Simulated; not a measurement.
All numbers below come from DFT PBE, scalar-relativistic, plane waves, PAW, and for the lanthanide a 4f-in-core norm-conserving potential. All cells share a 690 eV cutoff and Γ-centred k meshes spaced at most about 0.3 Å⁻¹ (about 0.25 or finer for metals, 2π included). No spin polarisation.

These are static total energies at zero pressure.

Question: Which of these relaxed structures of Sm3F2 is the lowest in energy?
1.

```cif
data_structure
_symmetry_space_group_name_H-M 'Pm-3m'
_symmetry_Int_Tables_number 221
_cell_length_a 4.9370
_cell_length_b 4.9370
_cell_length_c 4.9370
_cell_angle_alpha 90.000
_cell_angle_beta 90.000
_cell_angle_gamma 90.000
_cell_volume 120.34
loop_
_atom_site_label
_atom_site_type_symbol
_atom_site_symmetry_multiplicity
_atom_site_Wyckoff_symbol
_atom_site_fract_x
_atom_site_fract_y
_atom_site_fract_z
_atom_site_occupancy
Sm1 Sm 3 c 0.00000 0.50000 0.50000 1
F1 F 1 b 0.50000 0.50000 0.50000 1
F2 F 1 a 0.00000 0.00000 0.00000 1
```

2.

```cif
data_structure
_symmetry_space_group_name_H-M 'P4mm'
_symmetry_Int_Tables_number 99
_cell_length_a 4.6443
_cell_length_b 4.6443
_cell_length_c 6.7385
_cell_angle_alpha 90.000
_cell_angle_beta 90.000
_cell_angle_gamma 90.000
_cell_volume 145.34
loop_
_atom_site_label
_atom_site_type_symbol
_atom_site_symmetry_multiplicity
_atom_site_Wyckoff_symbol
_atom_site_fract_x
_atom_site_fract_y
_atom_site_fract_z
_atom_site_occupancy
Sm1 Sm 2 c 0.50000 0.00000 0.04187 1
Sm2 Sm 1 a 0.00000 0.00000 0.45753 1
F1 F 1 a 0.00000 0.00000 0.79451 1
F2 F 1 b 0.50000 0.50000 0.93423 1
```

Answer: 2. The other, cell 1, lies 0.52 eV/atom higher. Forms: cell 2 P4mm; cell 1 Pm-3m. Counting F atoms around Sm (those within 1.25 times the shortest such distance or 1.15 times the sum of covalent radii, 1.27 where that leaves under three; a plus sign parts nearer from farther groups; a slash parts the counts of unlike sites): cell 2 has Sm 1/2+2; cell 1 has Sm 2. Both come from invented guesses.

In P4mm, Pm-3m an odd number of valence electrons (the lanthanide is held trivalent, its 4f shell in the core) allows no gap without spin; another valence of the lanthanide, a larger cell or a magnetic state could open one. Cells relaxed within their symmetry can be saddle points. Some structure types and database cells were kept out of the candidates from the start, so a known form may be missing.

The lanthanide is trivalent by construction, without f bands, f moments or other valences.
